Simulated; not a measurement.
The elements of this relaxed trial crystal are hidden behind letters.

```
lattice vectors (Å)
   3.0485    0.0000    0.0000
  -1.5242    2.6401    0.0000
   0.0000    0.0000    9.2074
fractional positions
X 0.0000 0.0000 0.0000
Z 0.0000 0.0000 0.5000
Z 0.6667 0.3333 0.2599
Z 0.6667 0.3333 0.7401
```

Theory: DFT PBE, scalar-relativistic, plane waves, PAW. Cutoff 420 eV, Γ-centred 18×18×6 mesh (4-atom cell), Gaussian smearing of 0.10 eV, no spin polarisation.

* Space group: P-6m2 (No. 187)
* Conventional cell: a = 3.048 Å, c = 9.207 Å
* Volume per atom: 18.53 Å³
* Density: 2.82 g/cm³
* Energy over the elements: −0.08 eV/atom
* Gap on the 18×18×6 mesh of the 4-atom cell: 0 eV (a metal)

Energies are uncorrected and count from the elements' standard states at the same level.

Question: X is a d-block element of period 4 and Z is a p-block element of period 3. Which elements are they?

Answer: X = Sc, Z = Al, so the formula is ScAl3. Density times volume gives a mean mass of 2.82 × 18.53/1.6605 = 31.5 u per atom, and this set has 31.5 u. Among the elements that the hints allow, noble gases aside, only these give it. Around Sc lie 6 Al at 2.97 Å and 6 Sc at 3.05 Å; around Al on a site of symmetry -6m2 lie 6 Al at 2.83 Å and 6 Al at 3.05 Å; Al on a site of symmetry 3m is surrounded by 3 Al at 2.83 Å, 3 Sc at 2.97 Å and 6 Al at 3.05 Å.

A structure relaxed within its symmetry needn't be a true minimum. Another cell of ScAl3 relaxed alike, in Pm-3m, lies 0.38 eV/atom lower, so this cell isn't the stable form at this level.

Wall time of the runs with 4 atoms in the input, where recorded: PBE single point (2 runs), 1.9 to 13 s each; PBE cell relaxation (3 runs), 10 s to 2.2 min each. They ran on one thread of Intel Xeon Platinum 8259CL (Skylake/Cascade Lake). Launch command: `dft run input.yaml --threads 1 --pin off --max-ram 2560MiB --backend cpu --events-out ev --progress --plain --runs-dir out`. Each time covers all that its run computed. The hosts were shared with other jobs. The program was a development build.
